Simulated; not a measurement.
Two states of Cs$_{2}$KCrF$_{6}$

```
K Cr F Cs
1.0
     6.42797    0.00000    0.00000
    -3.40990    5.38595    0.00000
     0.00000    0.00000   15.69170
K Cr F Cs
1 1 6 2
Direct
  0.20345 0.82288 0.29106
  0.89902 0.15845 0.12602
  0.03075 0.98418 0.19973
  0.13627 0.25120 0.05333
  0.72566 0.27600 0.05411
  0.55845 0.99423 0.19535
  0.01375 0.42074 0.18390
  0.72573 0.81078 0.06638
  0.51529 0.48200 0.21342
  0.21992 0.81926 0.04126
```

The numbers come from plane-wave PAW DFT: r2SCAN, 500 eV, 4×4×1 (shifted by 0.5, 0.5, 0 steps) k points, fermi-dirac occupations (width 0.1 eV). Nothing was relaxed.

State A: Cr2 up (collinear spin). State B: no moments (no spin polarisation).

**Question.** Which state is lower, and how do they differ?

**Answer.** State A is lower by 289.7 meV an atom at zero smearing; in free energy at this smearing B lies +269.7 meV an atom from A.

```json
{"state": "A", "free energy (meV/atom)": "0.0", "largest moment in a small sphere (μB)": "2.15", "net moment (μB/cell)": "3.00", "gap on mesh (eV)": "1.06", "pressure (GPa)": "0.2", "largest force (eV/Å)": "8.55"}
{"state": "B", "free energy (meV/atom)": "269.7", "largest moment in a small sphere (μB)": "0.00", "net moment (μB/cell)": "0.00", "gap on mesh (eV)": "metal", "pressure (GPa)": "-0.2", "largest force (eV/Å)": "7.39"}
```

Origin: a slab in vacuum, so it need not be a known compound. Caveats: the exchange-correlation potential is rough where the density is thin; an odd or shifted mesh can miss the band edges, so this level's true gap may be smaller; atoms or cell far from equilibrium; stress is the mean over slab and vacuum; odd electron count without spin polarisation, so a magnetic state may lie lower.

Run times: of two timed runs behind this (inputs of 10 atoms), the shorter took 67 s of wall time and the longer 93 s, on 2 threads (processor not recorded). The program was a development build.
